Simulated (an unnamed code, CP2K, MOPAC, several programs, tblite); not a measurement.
Energy against volume for Cu2CdSnTe4 built on the kesterite prototype, at fixed shape and fractional coordinates, computed by several methods (PBE and r2SCAN, where shown, with plane waves in the unnamed code); the cell shown is that of r2SCAN. With free coordinates or axes held, a curve is too stiff, and on another method's shape its minimum isn't the method's own volume. Space group I-4 (No. 82), tetragonal; a = 6.228 Å, c = 12.468 Å in the conventional setting, 30.23 Å³ an atom. Cu has 4 Te at 2.59 Å; Cu has 4 Te at 2.57 Å; Cd has 4 Te at 2.83 Å; Sn has 4 Te at 2.82 Å; Te has 2 Cu at 2.57–2.59 Å and 1 Sn at 2.82 Å and 1 Cd at 2.83 Å. No spin polarisation. The prototype was imposed, so other structures may be more stable. Energies count from each curve's lowest point; fits are third-order Birch-Murnaghan.

```cif
data_structure
_symmetry_space_group_name_H-M 'P 1'
_symmetry_Int_Tables_number 1
_cell_length_a 7.6327
_cell_length_b 7.6327
_cell_length_c 7.6327
_cell_angle_alpha 131.840
_cell_angle_beta 131.840
_cell_angle_gamma 70.482
_cell_volume 241.84
loop_
_atom_site_label
_atom_site_type_symbol
_atom_site_fract_x
_atom_site_fract_y
_atom_site_fract_z
_atom_site_occupancy
Cu1 Cu 0.00000 0.00000 0.00000 1
Cu2 Cu 0.75000 0.25000 0.50000 1
Cd1 Cd 0.25000 0.75000 0.50000 1
Sn1 Sn 0.50000 0.50000 0.00000 1
Te1 Te 0.09095 0.62263 0.96453 1
Te2 Te 0.37737 0.34190 0.46832 1
Te3 Te 0.65810 0.12642 0.03547 1
Te4 Te 0.87358 0.90905 0.53168 1
```

Question: GFN2-xTB (tblite), on the shape of the cell shown, as a cluster of 64 atoms at the zone centre, gives
```tsv
V (Å³/atom)	E (meV/atom)
26.602	26.19
28.416	0.00
30.229	8.03
32.043	40.50
33.857	90.24
```
What equilibrium volume and bulk modulus follow?

Answer: V₀ = 28.81 Å³ an atom and B₀ = 44 GPa.

light PBE (260 eV, its own mesh), on the shape of the cell shown:
```
V (Å³/atom)  E (meV/atom)
     27.811         76.97
     29.020         47.26
     30.229         26.17
     31.439          1.77
     32.648          0.00
     33.857         42.53
```
The points scatter about a smooth fit, as a low cutoff and a light mesh can make them, so no fit is quoted.

Question: GFN1-xTB (tblite), on the shape of the cell shown, as a cluster of 64 atoms at the zone centre, gives
```
V (Å³/atom)  E (meV/atom)
     26.602         66.76
     28.416          4.76
     30.229          0.00
     32.043         34.98
     33.857         97.64
```
What equilibrium volume and bulk modulus follow?

Answer: V₀ = 29.48 Å³ an atom and B₀ = 66 GPa.

PBE/SZV (CP2K), on the shape of the cell shown:

| V (Å³/atom) | E (meV/atom) |
| --- | --- |
| 26.602 | 287.07 |
| 28.416 | 141.68 |
| 30.229 | 55.00 |
| 32.043 | 11.60 |
| 33.857 | 0.00 |

The lowest point is an end point, so the minimum isn't bracketed.

Question: PM7 (MOPAC), on the shape of the cell shown, as a cluster of 64 atoms at the zone centre, gives
```
V (Å³/atom)  E (meV/atom)
     26.602        609.52
     28.416        229.58
     30.229         46.19
     32.043          0.00
     33.857         49.33
```
What equilibrium volume and bulk modulus follow?

Answer: V₀ = 31.91 Å³ an atom and B₀ = 151 GPa.

Wall time of the runs, where recorded: PBE single point in the unnamed code (6 runs, 8 atoms), 1.7 to 4.1 s each on 2 threads. They ran on Arm Neoverse V2. Each time covers all that its run computed. The hosts were shared with other jobs. The unnamed code was a development build.
